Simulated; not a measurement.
An input:

```yaml
crystal:
  lattice:
    - [0.0, 2.2107204702, 2.2107204702]
    - [2.2107204702, 0.0, 2.2107204702]
    - [2.2107204702, 2.2107204702, 0.0]
  atoms:
    - { symbol: Li, position: [0.0, 0.0, 0.0] }
hamiltonian:
  xc: revpbe
  pseudopotentials:
    kind: paw
    paw:
      Li: "pseudopotentials/Li.paw"
basis:
  ecutwfc: 420
  fft_grid_basis: typed
kpoints:
  mp_grid: { grid: [12, 12, 12], shift: [0, 0, 0] }
magnetization:
  spin_polarized: false
scf:
  occupations: { method: fermi_dirac, width: 0.1 }
relax:
  max_steps: 60
  f_tol: 0.01
  cell: {}
output:
  write_density: true
  write_potential: true
  elf: true
  volumetric_format: npy
```

Output

```
Engine: dft, x86_64-unknown-linux-gnu
Pseudopotentials: kind: paw
Pseudopotential: Li, paw, valence charge 3, recommended cutoff 420 eV (normal) 
Functional definition: revPBE
  parameter kappa = 1.245
  parameter beta = 0.06672455060314922
  exchange = pbe_x(kappa = kappa, mu = beta*pi^2/3)
  correlation = pbe_c(beta = beta)
Crystal: 1 atoms, lattice volume = 21.609 Å³
Basis set: ecut = 420 eV, 411 PW (Γ), exchange–correlation on 48×48×48 points (8 copies of the dense FFT grid, shifted against one another)
Bands: 6, of which v1, the nominal top of the filled ones, is band 2 counted from 1 (1 counted from 0)
Symmetry: 48 space group operations
Space group: Fm-3m (ITA 225), of the structure as read, at distance tolerance 2.8e-5 Å
k-points: 72 of 1728
Non-local potential: Li, projectors of the file, l = 0: 3, l = 1: 2, l = 2: 1
PAW form: soft (Blöchl's): semilocal exchange-correlation on the pseudo side does not see the compensation charge
PAW one-centre angular grid: Li, 110 points (default); XC on 64 Gauss nodes
Initial density: superposition of atomic densities (neutral atoms: chi_scale 0, normalization atom), corrected by the library's trained network
Initial wavefunctions: pseudopotential atomic-orbital guess
Functional: x = revpbe(κ = 1.245, μ = 0.2195149727645171), c = pbe(β = 0.06672455060314922)
SCF iter   1: F=—  HF=-205.269252 eV  |F-HF|=—  |Δ(HF+E_count)|=         —  Δρ=1.15e-3  dr2=8.12e-5  ethr=1.77e-3  ⟨swp⟩=4.2  Hψ=3309  notcnv=0
SCF iter   2: F=—  HF=-205.269047 eV  |F-HF|=—  |Δ(HF+E_count)|=   2.04e-4  Δρ=4.87e-4  dr2=1.55e-5  ethr=2.71e-6  ⟨swp⟩=2.1  Hψ=1090  notcnv=0
SCF iter   3: F=—  HF=-205.269015 eV  |F-HF|=—  |Δ(HF+E_count)|=   3.18e-5  Δρ=2.68e-5  dr2=1.40e-7  ethr=5.18e-7  ⟨swp⟩=2.0  Hψ=545  notcnv=0
iter 4 did not close the SCF: its close was put off for the readings that it lacked (scf_convergence_deferred on its scf_iter line)
SCF iter   4: F=-205.269016 eV  HF=-205.269016 eV  |F-HF|=2.30e-9  |Δ(HF+E_count)|=   1.26e-7  Δρ=3.94e-6  dr2=1.58e-9  ethr=4.66e-9  ⟨swp⟩=2.0  Hψ=547  notcnv=0
iter 5 did not close the SCF: its close was put off for the readings that it lacked (scf_convergence_deferred on its scf_iter line)
SCF iter   5: F=-205.269016 eV  HF=-205.269016 eV  |F-HF|=1.09e-11  |Δ(HF+E_count)|=   1.93e-9  Δρ=4.93e-7  dr2=2.87e-11  ethr=5.26e-11  ⟨swp⟩=2.6  Hψ=545  notcnv=0
SCF iter   6: F=-205.269016 eV  HF=-205.269016 eV  |F-HF|=8.53e-14  |Δ(HF+E_count)|=  1.28e-11  Δρ=1.53e-8  dr2=2.80e-14  ethr=1.00e-12  ⟨swp⟩=2.7  Hψ=1291  notcnv=0
SCF 1 converged in 6 iterations: F = -205.269016 eV  dr2 = 2.80e-14
relax step   1: F+E_penalty+E_count = -205.26901561 eV  Δ(F+E_penalty+E_count) = +0.000e0 eV  max|allowed force component| = 0.000e0 eV/Å  Δτ_max = 0.0000 Å  P = -0.282 GPa  Ω = 21.609 Å³  (6 SCF iters, accepted)
Crystal: 1 atoms, lattice volume = 21.401 Å³
Initial density: handed on by an earlier stage of this run
Initial wavefunctions: those handed on with the density
iter 1 solved again at ethr=1.82e-8 eV; its pass at ethr=3.10e-3 eV (dr2=5.47e-7 eV) is discarded
SCF iter   1: F=—  HF=-205.269309 eV  |F-HF|=—  |Δ(HF+E_count)|=         —  Δρ=4.44e-5  dr2=5.33e-7  ethr=1.82e-8  ⟨swp⟩=2.0  Hψ=4332  notcnv=0
SCF iter   2: F=—  HF=-205.269307 eV  |F-HF|=—  |Δ(HF+E_count)|=   1.56e-6  Δρ=2.33e-5  dr2=1.42e-7  ethr=1.78e-8  ⟨swp⟩=2.0  Hψ=545  notcnv=0
SCF iter   3: F=-205.269307 eV  HF=-205.269307 eV  |F-HF|=3.17e-10  |Δ(HF+E_count)|=   4.57e-7  Δρ=1.25e-6  dr2=1.10e-10  ethr=3.33e-9  ⟨swp⟩=6.1  Hψ=1248  notcnv=0
SCF 2 converged in 3 iterations: F = -205.269307 eV  dr2 = 1.10e-10
relax step   2: F+E_penalty+E_count = -205.26930652 eV  Δ(F+E_penalty+E_count) = -2.909e-4 eV  max|allowed force component| = 0.000e0 eV/Å  Δτ_max = 0.0000 Å  P = -0.164 GPa  Ω = 21.401 Å³  energy of the carried Pulay correction = +1.389e-6 eV  (3 SCF iters, dr2 threshold 1.00e-7 eV, accepted)
Crystal: 1 atoms, lattice volume = 21.117 Å³
iter 1 solved again at ethr=3.69e-8 eV; its pass at ethr=3.10e-3 eV (dr2=1.11e-6 eV) is discarded
SCF iter   1: F=—  HF=-205.269456 eV  |F-HF|=—  |Δ(HF+E_count)|=         —  Δρ=6.39e-5  dr2=1.08e-6  ethr=3.69e-8  ⟨swp⟩=2.0  Hψ=4366  notcnv=0
SCF iter   2: F=—  HF=-205.269453 eV  |F-HF|=—  |Δ(HF+E_count)|=   2.71e-6  Δρ=3.35e-5  dr2=2.87e-7  ethr=3.61e-8  ⟨swp⟩=2.0  Hψ=545  notcnv=0
SCF iter   3: F=-205.269452 eV  HF=-205.269452 eV  |F-HF|=6.13e-10  |Δ(HF+E_count)|=   8.65e-7  Δρ=1.73e-6  dr2=2.10e-10  ethr=2.25e-9  ⟨swp⟩=3.9  Hψ=1547  notcnv=0
SCF 3 converged in 3 iterations: F = -205.269452 eV  dr2 = 2.10e-10
relax step   3: F+E_penalty+E_count = -205.26945199 eV  Δ(F+E_penalty+E_count) = -1.455e-4 eV  max|allowed force component| = 0.000e0 eV/Å  Δτ_max = 0.0000 Å  P = +0.004 GPa  Ω = 21.117 Å³  energy of the carried Pulay correction = +3.313e-6 eV  (3 SCF iters, dr2 threshold 6.76e-8 eV, accepted)
Initial wavefunctions: pseudopotential atomic-orbital guess (no wavefunctions were taken with the density)
iter 1 solved again at ethr=5.89e-10 eV; its pass at ethr=3.10e-3 eV (dr2=1.77e-8 eV) is discarded
SCF iter   1: F=—  HF=-205.269448 eV  |F-HF|=—  |Δ(HF+E_count)|=         —  Δρ=1.88e-6  dr2=1.03e-10  ethr=5.89e-10  ⟨swp⟩=3.2  Hψ=4754  notcnv=0
SCF iter   2: F=—  HF=-205.269448 eV  |F-HF|=—  |Δ(HF+E_count)|=   2.88e-7  Δρ=8.96e-7  dr2=2.50e-11  ethr=3.44e-12  ⟨swp⟩=2.0  Hψ=559  notcnv=0
SCF iter   3: F=-205.269448 eV  HF=-205.269448 eV  |F-HF|=1.05e-11  |Δ(HF+E_count)|=  2.28e-10  Δρ=1.70e-7  dr2=7.13e-13  ethr=1.00e-12  ⟨swp⟩=4.1  Hψ=1062  notcnv=0
SCF 4 converged in 3 iterations: F = -205.269448 eV  dr2 = 7.13e-13
relax step   4: F+E_penalty+E_count = -205.26944794 eV  Δ(F+E_penalty+E_count) = +4.052e-6 eV  max|allowed force component| = 0.000e0 eV/Å  Δτ_max = 0.0000 Å  P = +0.005 GPa  Ω = 21.117 Å³  stress off target by 4.83e-3 GPa  SCF on the basis re-selected at this cell (its energy is not comparable with the rows above)  (3 SCF iters)
basis re-selected at this cell: Δ(F+E_penalty+E_count) = +4.052e-6 eV, ΔP = +0.000 GPa vs the last step (what re-selecting the basis moved, of the pressure what is left beyond the Pulay correction that the steps carried, after the strain that the cell walked since its last selection, with what the two solves' SCF thresholds leave and, on support functions, any second-order correction that the steps lacked; it is no measure of the basis error at this ecutwfc). This SCF's stress stands 4.83e-3 GPa from its target on what of the cell is left free (relax.cell.stress_tol is 5.00e-2 GPa) and its largest allowed force component is 0.00e0 eV/Å (relax.f_tol is 1.00e-2 eV/Å): within both
SCF converged after 3 iterations
Free energy (F): -205.269448 eV
Harris-Foulkes:  -205.269448 eV  (|F-HF|=1.05e-11)
Internal energy: -205.253825 eV  (E = F + TS)
E sigma→0 (E₀):  -205.261636 eV
Entropy (-TS):   -0.015623 eV (-15.623 meV/atom)
Fermi energy:    0.924042 eV
--- Per-component energies (eV) ---
  E_band       = -91.890394
  E_kinetic    = 21.075589
  E_local      = -133.476355  (includes V_loc(G=0)·N_el)
  E_nonlocal   = -33.293202
  E_hartree    = 39.685946
  E_xc         = -10.080649
  E_vxc        = -12.892528  (∫ρ·V_xc dr)
  E_paw        = -21.454009  (= ΣΔE_a)
  E_vpaw       = -12.675796  (= ΣTr[D̂ρ^β])
  E_aug_tail   = 0.000007  (compensation charges beyond the density's cutoff)
  E_ewald      = -67.711151
  E_smearing   = -0.015623  (= −TS)
  E_closure    = -0.000000  (closes the sum)
  Σ components = -205.269448   (vs F -205.269448, Δ=0.00e0)
--- Forces (eV/Å), atoms counted from 1 ---
  atom   1  Li     0.00000000     0.00000000    -0.00000000
  max |Σ_I F_I| component: 1.64e-31 eV/Å
--- Stress (GPa, compression-positive) ---
        0.004830       0.000000       0.000000
        0.000000       0.004830       0.000000
        0.000000       0.000000       0.004830
  P = ⅓ Tr σ = 0.0048 GPa (0.048 kbar)
--- Band table (eV; the first three rows and the last of 72) ---
  k-point 0: bands = ["-45.7570", "-2.5736", "15.0859", "15.0859", "15.0859", "18.7122"]
  k-point 1: bands = ["-45.7560", "-2.4501", "13.7639", "14.8104", "14.8104", "17.9682"]
  k-point 2: bands = ["-45.7533", "-2.0799", "11.2578", "14.2911", "14.2911", "18.1102"]
  k-point 71: bands = ["-45.7373", "4.4065", "4.4065", "5.2578", "9.3642", "17.6567"]
--- Relaxed structure (3 steps of the walk, 3 accepted, 1 SCFs on fresh bases) ---
  F+E_penalty+E_count = -205.26944794 eV   max|allowed force component| = 0.000e0 eV/Å   (the final SCF, on the basis selected at the relaxed cell)
  cell:  # Å, volume = 21.1169 Å³
    - [-3.0253771445317547e-34, 2.193817003793594, 2.193817003793594]
    - [2.193817003793594, 5.795985687418733e-34, 2.193817003793594]
    - [2.193817003793594, 2.193817003793594, -6.0189082138579146e-34]
  atoms:
    - { symbol: Li, position: [0.0, 0.0, 0.0] }
```

Time and hardware: the revPBE relaxation behind this needed 2 s of wall time on 2 threads of Intel Xeon Platinum 8375C (Ice Lake). The host was shared with other jobs. The program was a development build.
